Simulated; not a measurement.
## LiF: from a guess to a relaxed structure

These are results of DFT PBE, scalar-relativistic, plane waves, PAW, not measurements. Cutoff 420 eV, Gaussian smearing, Γ-centred meshes. Cell and atoms relax first on a coarse mesh and then on a converged one. In between, the cell is made exact in the group found at 0.06 Å. The steps can't lower the symmetry of their start. No spin polarisation.

The guess for LiF was made by a generator: random cell by space group and Wyckoff sites (Fmmm, No. 69). The dimensions are guesses.

```cif
data_structure
_symmetry_space_group_name_H-M 'Fmmm'
_symmetry_Int_Tables_number 69
_cell_length_a 5.2358
_cell_length_b 5.3624
_cell_length_c 5.5271
_cell_angle_alpha 90.000
_cell_angle_beta 90.000
_cell_angle_gamma 90.000
_cell_volume 155.18
loop_
_atom_site_label
_atom_site_type_symbol
_atom_site_symmetry_multiplicity
_atom_site_Wyckoff_symbol
_atom_site_fract_x
_atom_site_fract_y
_atom_site_fract_z
_atom_site_occupancy
Li1 Li 8 f 0.75000 0.75000 0.25000 1
F1 F 8 g 0.58665 0.00000 0.00000 1
```

The zero of energy is the elements' standard structures at the same level (F₂ as a molecule); no fitted shifts are applied.

Question: What does it relax into?

Answer: The symmetry goes from Fmmm (No. 69) to I4/mmm (No. 139). The volume per atom grows by 77.1 %, from 9.7 to 17.2 Å³. The shortest distance goes from 0.91 Å (F–F) to 1.90 Å (Li–F). The energy falls by about 7.4 eV/atom (the start's value is from the coarse mesh). The end is written in a standard setting, so origin, axes and order of atoms can differ from the start's. Conventional cell: a = 3.681 Å, c = 10.138 Å. Li has 4 F at 1.90 Å; around F lie 4 Li at 1.90 Å.

```yaml
crystal:
  lattice:
    - [-1.84062, 1.84062, 5.06888]
    - [1.84062, -1.84062, 5.06888]
    - [1.84062, 1.84062, -5.06888]
  atoms:
    - { symbol: Li, position: [0.75000, 0.25000, 0.50000] }
    - { symbol: Li, position: [0.25000, 0.75000, 0.50000] }
    - { symbol: F, position: [0.29530, 0.29530, 0.00000] }
    - { symbol: F, position: [0.70470, 0.70470, 0.00000] }
```

Question: Give its energy and gap.

Answer:

| Property | Result |
| --- | --- |
| Energy over the elements | −2.841 eV/atom |
| Gap on the 10×10×10 mesh of the 4-atom cell | 6.48 eV |

The last run used Gaussian smearing of 0.02 eV. No dispersion correction is applied, so the spacing and binding between layers, chains or molecules are poorly described. Kohn–Sham gaps at this level usually fall short of measured ones. A structure relaxed within its symmetry needn't be a true minimum. Another cell of LiF relaxed alike, in Pa-3, lies 24 meV/atom lower, so this cell isn't the stable form at this level.

Wall times, where recorded: PBE single point (4 atoms), 2 s; PBE cell relaxation (4 runs, 4 to 16 atoms), 9.2 s to 2.6 min each. They ran on one thread of Arm Neoverse V2 or Intel Xeon Platinum 8488C (Sapphire Rapids). Launch command of the longest: `dft run input.yaml --threads 1 --pin off --max-ram 2048MiB --backend cpu --events-out ev --progress --plain --runs-dir out`. This isn't a like-for-like benchmark. The hosts were shared with other jobs. The program was a development build.
